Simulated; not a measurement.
input.yaml

```yaml
crystal:
  lattice:
    - [3.6895941756, 0.0, 0.0]
    - [-1.8447970878, 3.1952822857, 0.0]
    - [0.0, 0.0, 11.8220959166]
  atoms:
    - { symbol: Nd, position: [1.0, 1.0, 0.0], spin: 3.819 }
    - { symbol: Nd, position: [1.0, 1.0, 0.5], spin: 3.819 }
    - { symbol: Nd, position: [0.3333333333, 0.6666666667, 0.75], spin: 3.757 }
    - { symbol: Nd, position: [0.6666666667, 0.3333333333, 0.25], spin: 3.757 }
hamiltonian:
  xc: pbe
  pseudopotentials:
    kind: paw
    paw:
      Nd: "pseudopotentials/Nd.paw"
basis:
  ecutwfc: 420
  fft_grid_basis: typed
kpoints:
  mp_grid: { grid: [13, 13, 4], shift: [0, 0, 0] }
magnetization:
  spin_polarized: true
scf:
  occupations: { method: fermi_dirac, width: 0.05 }
```

and its output:

```
band count auto-derived: 59 (N_el = 56.0; filled up to band 28; 43 by the electrons, moments and atoms)
Engine: dft, x86_64-unknown-linux-gnu
Pseudopotentials: kind: paw
Pseudopotential: Nd, paw, valence charge 14, recommended cutoff 420 eV (normal) 
Functional definition: PBE
  parameter kappa = 0.804
  parameter beta = 0.06672455060314922
  exchange = pbe_x(kappa = kappa, mu = beta*pi^2/3)
  correlation = pbe_c(beta = beta)
Crystal: 4 atoms, lattice volume = 139.374 Å³
Basis set: ecut = 420 eV, 2751 PW (Γ)
Bands: 59, of which v1, the nominal top of the filled ones, is band 28 counted from 1 (27 counted from 0)
Symmetry: 24 space group operations
Space group: P63/mmc (ITA 194), of the structure as read, at distance tolerance 5.2e-5 Å
Magnetic group: BNS 194.263 (UNI 1493), of the structure as read, at distance tolerance 5.2e-5 Å
k-points: 63 of 676
Non-local potential: Nd, projectors of the file, l = 0: 3, l = 1: 2, l = 2: 2, l = 3: 3
PAW form: soft (Blöchl's): semilocal exchange-correlation on the pseudo side does not see the compensation charge
PAW one-centre angular grid: Nd, 590 points (default); XC on 64 Gauss nodes
Initial density: superposition of atomic densities (chi_scale 0.1, normalization cell)
Starting moments: Σ|m| = 15.152 μB on 4 of 4 sites
Initial wavefunctions: pseudopotential atomic-orbital guess
Functional: x = pbe(κ = 0.804, μ = 0.2195149727645171), c = pbe(β = 0.06672455060314922)
iter 1 solved again at ethr=2.18e-4 eV; its pass at ethr=3.10e-3 eV (dr2=1.22e-1 eV) is discarded
SCF iter   1: F=—  HF=-29319.135601 eV  |F-HF|=—  |Δ(HF+E_count)|=         —  Δρ=5.17e-2 (↑5.17e-2 ↓5.13e-2)  dr2=1.23e-1  dr2_m=3.34e0  M=15.161 μB ∫|m|=15.161 μB  β_m=0.30  ethr=2.18e-4  ⟨swp⟩=1.8  Hψ=34161  notcnv=0
Mixer restart at iter 1: flushing history
spin=Collinear: Kerker preconditioning applied to the charge; magnetization (m = ρ↑ − ρ↓) channel mixes plain (no charge-response kernel on spin).
SCF iter   2: F=—  HF=-29320.538031 eV  |F-HF|=—  |Δ(HF+E_count)|=         —  Δρ=4.00e-2 (↑4.00e-2 ↓3.62e-2)  dr2=4.39e-2  dr2_m=1.81e0  M=15.349 μB ∫|m|=15.349 μB  β_m=0.30  ethr=2.18e-4  ⟨swp⟩=2.0  Hψ=13498  notcnv=0
Mixer restart at iter 2: flushing history
...
SCF converged after 3 iterations
Stability not told: the SCF's own minimisation came to no verdict on its close; the lowest value that the minimisation read is 4.2e-2 (residual 1.2e-2): no lower mode is shown, and none is ruled out
Magnetization: 16.0471 μB (36.0236 up, 19.9764 down)
Absolute magnetization: 16.0471 μB (∫|ρ↑−ρ↓|, with the PAW one-centre terms)
Spin contamination: 0.0262 ħ² per cell (⟨S²⟩ above its minimum at these occupations)
Per-site moments (μB) at R_I (Å): [(3.7303625141945322, 1.502815328240552), (3.730362514194535, 1.5028153282405523), (3.6922562941117514, 1.502815328240552), (3.692256294111752, 1.5028153282405523)]
Free energy (F): -29323.617499 eV
Harris-Foulkes:  -29323.617499 eV  (|F-HF|=1.78e-10)
Internal energy: -29323.519514 eV  (E = F + TS)
E sigma→0 (E₀):  -29323.568507 eV
Entropy (-TS):   -0.097985 eV (-24.496 meV/atom)
Fermi energy:    11.794934 eV
--- Per-component energies (eV) ---
  E_band       = -78.337084
  E_kinetic    = 1426.767198
  E_local      = -3078.771496  (includes V_loc(G=0)·N_el)
  E_nonlocal   = 216.204909
  E_hartree    = 1218.192848
  E_xc         = -889.655840
  E_vxc        = -959.327380  (∫ρ·V_xc dr)
  E_paw        = -23225.060216  (= ΣΔE_a)
  E_vpaw       = -119.595930  (= ΣTr[D̂ρ^β])
  E_aug_tail   = -0.000000  (compensation charges beyond the density's cutoff)
  E_ewald      = -4991.196917
  E_smearing   = -0.097985  (= −TS)
  E_closure    = 0.000000  (closes the sum)
  Σ components = -29323.617499   (vs F -29323.617499, Δ=0.00e0)
--- Band table (eV; the first three rows and the last of 154) ---
  k-point 0 ↑: bands = ["-25.6167", "-25.5573", "-25.5338", "-25.4730", "-7.4389", "-6.8992", "-6.8822", "-6.4655", "-6.4655", "-6.4009", "-6.4009", "-6.3696", "-6.3696", "-6.3033", "-6.3033", "-6.2780", "7.7307", "9.1602", "9.2123", "9.7131", "11.2649", "11.3058", "11.3237", "11.3237", "11.3364", "11.3364", "11.3365", "11.3517", "11.3589", "11.3589", "11.3765", "11.3778", "11.3778", "11.5027", "11.5524", "11.7563", "12.2414", "12.2414", "12.2414", "12.2519", "12.2519", "12.3175", "12.3290", "12.3301", "12.3368", "12.3368", "12.3569", "12.3569", "12.9266", "12.9303", "13.1542", "13.1542", "13.1771", "13.1771", "13.5143", "13.7604", "13.7604", "13.8468", "13.8468"]
  k-point 1 ↑: bands = ["-25.6114", "-25.5750", "-25.5159", "-25.4784", "-7.3990", "-7.1071", "-6.6649", "-6.4597", "-6.4597", "-6.4194", "-6.4194", "-6.3509", "-6.3509", "-6.3275", "-6.3094", "-6.3094", "7.8501", "8.6738", "9.5514", "9.7168", "11.2740", "11.2989", "11.3258", "11.3258", "11.3333", "11.3350", "11.3350", "11.3521", "11.3610", "11.3610", "11.3746", "11.3746", "11.4303", "11.4972", "11.5850", "11.7387", "12.2510", "12.2510", "12.2550", "12.2614", "12.2614", "12.3068", "12.3208", "12.3208", "12.3320", "12.3344", "12.3370", "12.3370", "13.0034", "13.0377", "13.2176", "13.2176", "13.2498", "13.2498", "13.4346", "13.6649", "13.6649", "13.7446", "13.7446"]
  k-point 2 ↑: bands = ["-25.5966", "-25.5966", "-25.4937", "-25.4937", "-7.2839", "-7.2839", "-6.4655", "-6.4655", "-6.4432", "-6.4432", "-6.4432", "-6.4432", "-6.3264", "-6.3264", "-6.3264", "-6.3264", "8.1869", "8.1869", "9.6958", "9.6958", "11.2858", "11.2858", "11.3307", "11.3307", "11.3307", "11.3307", "11.3463", "11.3463", "11.3673", "11.3673", "11.3673", "11.3673", "11.4785", "11.4785", "11.6760", "11.6760", "12.2727", "12.2727", "12.2727", "12.2727", "12.2837", "12.2837", "12.3045", "12.3045", "12.3045", "12.3045", "12.3358", "12.3358", "13.2408", "13.2408", "13.3261", "13.3261", "13.3383", "13.3383", "13.3383", "13.3383", "13.5723", "13.5723", "13.5723"]
  k-point 76 ↓: bands = ["-23.8390", "-23.8365", "-23.8229", "-23.8204", "-5.9417", "-5.9163", "-5.8946", "-5.7737", "-5.7428", "-5.7209", "-5.5774", "-5.5330", "-5.3984", "-5.2741", "-5.2596", "-5.1923", "11.4016", "11.4142", "11.8193", "12.0954", "12.1504", "12.3058", "12.3477", "12.4709", "13.1980", "13.2583", "13.2740", "13.3890", "13.5973", "13.6255", "13.6575", "13.6624", "13.6901", "13.7381", "13.8018", "13.8057", "13.8244", "13.8385", "13.9155", "13.9644", "14.2116", "14.2497", "14.2536", "14.2824", "14.3090", "14.3561", "14.4008", "14.4038", "14.4124", "14.4415", "14.4603", "14.4878", "14.5386", "14.5852", "14.6077", "14.6229", "15.4719", "15.5386", "16.4525"]
```

With an open f shell the SCF can settle in more than one state.

Cost: the run behind this (4 atoms in its input) took 11 min of wall time on 4 threads (processor not recorded). The program was a development build.
